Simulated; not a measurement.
CdO, CdS, CdSe: one prototype (rocksalt), with O, S, Se on the same site. Each was relaxed with r2SCAN in a PAW code, and the gaps are read on those cells (d direct, i indirect). No spin polarisation and no zero-point or thermal terms; whether a cell exists isn't addressed.

Task: Order them by the HSE06 gap, smallest first (an overlap counts as negative).
A. CdSe
B. CdO
C. CdS

Result: A (0.35 eV), B (0.90 eV), C (1.24 eV).

Task: And by the lattice length a, shortest first.
A. CdS
B. CdSe
C. CdO

Result: C (4.706 Å), A (5.454 Å), B (5.686 Å).

The runs are scalar-relativistic, without spin-orbit coupling.

Overlapping bands make a metal at that level, for which these meshes are coarse; small forces, stresses and energy differences are uncertain. A small overlap in a semilocal functional can be an artefact that a hybrid or GW lifts.

The meshes of the hybrids are coarse, so their gaps aren't converged to the digits shown.

Cost: 16 timed runs behind this (inputs of 2 atoms) needed 0.71 to 72 s of wall time each (median 3.8 s), on 2 to 4 threads of Arm Neoverse V1. The hosts were shared, and the program was a development build.
